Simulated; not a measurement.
All numbers below come from DFT PBE, scalar-relativistic, plane waves, PAW. Settings: cutoff 420 eV, Γ-centred meshes spaced at most about 0.3 Å⁻¹, and about 0.25 Å⁻¹ or finer for metals (2π included), Gaussian smearing. Collinear spin in cells that started with moments and kept them past the coarse steps, no spin elsewhere.

These are static total energies at zero pressure.

Two relaxed structures of ZrCl2:

A. (no spin)

```cif
data_structure
_symmetry_space_group_name_H-M 'P4/mmm'
_symmetry_Int_Tables_number 123
_cell_length_a 4.9915
_cell_length_b 4.9915
_cell_length_c 3.3073
_cell_angle_alpha 90.000
_cell_angle_beta 90.000
_cell_angle_gamma 90.000
_cell_volume 82.40
loop_
_atom_site_label
_atom_site_type_symbol
_atom_site_symmetry_multiplicity
_atom_site_Wyckoff_symbol
_atom_site_fract_x
_atom_site_fract_y
_atom_site_fract_z
_atom_site_occupancy
Zr1 Zr 1 a 0.00000 0.00000 0.00000 1
Cl1 Cl 2 f 0.50000 0.00000 0.00000 1
```

B. (site moments Zr 0.6 μB)

```cif
data_structure
_symmetry_space_group_name_H-M 'P4/mmm'
_symmetry_Int_Tables_number 123
_cell_length_a 4.5681
_cell_length_b 4.5681
_cell_length_c 3.1706
_cell_angle_alpha 90.000
_cell_angle_beta 90.000
_cell_angle_gamma 90.000
_cell_volume 66.16
loop_
_atom_site_label
_atom_site_type_symbol
_atom_site_symmetry_multiplicity
_atom_site_Wyckoff_symbol
_atom_site_fract_x
_atom_site_fract_y
_atom_site_fract_z
_atom_site_occupancy
Zr1 Zr 1 a 0.00000 0.00000 0.00000 1
Cl1 Cl 2 e 0.50000 0.00000 0.50000 1
```

Problem. Which is lower in energy, and by how much?

Solution. A is lower, by 139 meV/atom. A has space group P4/mmm (No. 123), 27.5 Å³/atom and no gap on its mesh; B has space group P4/mmm (No. 123), 22.1 Å³/atom and no gap. Counting Cl atoms around Zr (those within 1.25 times the shortest such distance or 1.15 times the sum of covalent radii), A has Zr 4 and B has Zr 8. Their magnetic states differ too. The lower one is the more open, so pressure narrows the difference. Both come from invented guesses. The part of the Crystallography Open Database at hand lists ZrCl2 in space group No. 160, which no cell shown has.

Another magnetic order may lie lower. Cells relaxed within their symmetry can be saddle points.

Of two of the runs behind this (PBE cell relaxation; inputs of 3 atoms), the shorter took 57 s of wall time and the longer 2 min, on one thread of Arm Neoverse V2. Launch command: `dft run input.yaml --threads 1 --pin off --max-ram 2048MiB --backend cpu --events-out ev --progress --plain --runs-dir out`. The hosts were shared with other jobs. The program was a development build.
